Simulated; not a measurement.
## Guessed and relaxed cells of Ti₂TeP₂

The cell of Ti₂TeP₂ is invented: random cell by space group and Wyckoff sites (C2/m, No. 12). Lengths were set from tabulated atomic sizes, so they are only a guess.

start.cif

```cif
data_structure
_symmetry_space_group_name_H-M 'C2/m'
_symmetry_Int_Tables_number 12
_cell_length_a 5.9479
_cell_length_b 7.4133
_cell_length_c 5.8715
_cell_angle_alpha 90.000
_cell_angle_beta 114.761
_cell_angle_gamma 90.000
_cell_volume 235.09
loop_
_atom_site_label
_atom_site_type_symbol
_atom_site_symmetry_multiplicity
_atom_site_Wyckoff_symbol
_atom_site_fract_x
_atom_site_fract_y
_atom_site_fract_z
_atom_site_occupancy
Ti1 Ti 4 g 0.50000 0.86386 0.00000 1
Te1 Te 2 d 0.50000 0.00000 0.50000 1
P1 P 4 h 0.50000 0.36459 0.50000 1
```

Theory: DFT PBE, scalar-relativistic, plane waves, PAW. Cutoff 420 eV, Gaussian smearing, Γ-centred meshes. Cell and atoms relax first on a coarse mesh, the cell is then made exact in the group found at 0.06 to 0.08 Å, and last on a converged mesh; the steps can't lower the symmetry of their start. No spin polarisation.

end.cif

```cif
data_structure
_symmetry_space_group_name_H-M 'I4/mmm'
_symmetry_Int_Tables_number 139
_cell_length_a 4.6466
_cell_length_b 4.6466
_cell_length_c 8.2524
_cell_angle_alpha 90.000
_cell_angle_beta 90.000
_cell_angle_gamma 90.000
_cell_volume 178.18
loop_
_atom_site_label
_atom_site_type_symbol
_atom_site_symmetry_multiplicity
_atom_site_Wyckoff_symbol
_atom_site_fract_x
_atom_site_fract_y
_atom_site_fract_z
_atom_site_occupancy
Ti1 Ti 4 d 0.50000 0.00000 0.25000 1
Te1 Te 2 a 0.00000 0.00000 0.00000 1
P1 P 4 e 0.50000 0.50000 0.13394 1
```

The symmetry goes from C2/m (No. 12) to I4/mmm (No. 139). The volume per atom shrinks by 24.2 %, from 23.5 to 17.8 Å³. The shortest distance goes from 2.01 Å (P–P) to 2.21 Å (P–P). The end is written in a standard setting, so origin, axes and order of atoms can differ from the start's.

```json
{"Volume per atom": "17.82 Å³", "Density": "5.32 g/cm³", "Formation energy": "−0.73 eV/atom", "Gap on the 10×10×10 mesh of the 5-atom cell": "0 eV (a metal)"}
```

Energies over the elements count from the elements' standard structures at the same level, with no fitted energy shifts. The references include black phosphorus.

The last run used Gaussian smearing of 0.10 eV. These runs have no spin–orbit coupling, which can matter for Te. The reference forms of P and Te are held partly by dispersion forces, which this level lacks. Symmetry constrained the relaxation, so the result can be a saddle point. Another cell of the same search, in Cmmm, lies 28 meV/atom lower, so this cell isn't the stable form at this level.

Wall-clock times with 5 atoms in the input, where recorded: PBE single point, 30 s; PBE cell relaxation (3 runs), 74 s to 1.7 min each. They ran on one thread of Arm Neoverse V1. Launch command: `dft run input.yaml --threads 1 --pin off --max-ram 2560MiB --backend cpu --events-out ev --progress --plain --runs-dir out`. This isn't a like-for-like benchmark. The hosts were shared with other jobs. The program was a development build.
